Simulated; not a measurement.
Two states of VClO

```
V Cl O
1.0
     3.67541   -0.00145    0.05835
    -0.00127    3.19731    0.03425
     0.12210    0.08210    7.70488
V Cl O
2 2 2
Direct
  0.98349 0.48045 0.13234
  0.50957 0.00739 0.88878
  0.98896 0.03607 0.31842
  0.49243 0.52085 0.67643
  0.98632 0.94932 0.95968
  0.50102 0.49841 0.02861
```

The numbers come from plane-wave PAW DFT: r2SCAN, 500 eV, 5×6×3 (shifted by 0, 0.5, 0.5 steps) k points, gaussian occupations (width 0.0161 eV). Nothing was relaxed.

State A: V1 up, V2 down (collinear spin). State B: V1 up, V2 up (collinear spin).

Problem. Which state is lower, and how do they differ?

Solution. State B is lower by 6.5 meV an atom at zero smearing. So small a gap isn't resolved on this mesh where a state is a metal.

| state | free energy (meV/atom) | largest moment in a small sphere (μB) | net moment (μB/cell) | gap on mesh (eV) | pressure (GPa) | largest force (eV/Å) |
| --- | --- | --- | --- | --- | --- | --- |
| A | 6.5 | 1.51 | 0.20 | metal | 18.7 | 6.08 |
| B | 0.0 | 1.56 | 4.00 | 0.05 | 18.6 | 6.07 |

Origin: a strained cell with displaced atoms, so it need not be a known compound. Caveats: semilocal functionals often miss the gap of such magnets; the k mesh is coarse if the cell is a metal; atoms or cell far from equilibrium; the gap is not wide against the smearing.

Timing: of two timed runs behind this (inputs of 6 atoms), the shorter took 3.2 min of wall time and the longer 6.1 min, on one thread (processor not recorded). The program was a development build.
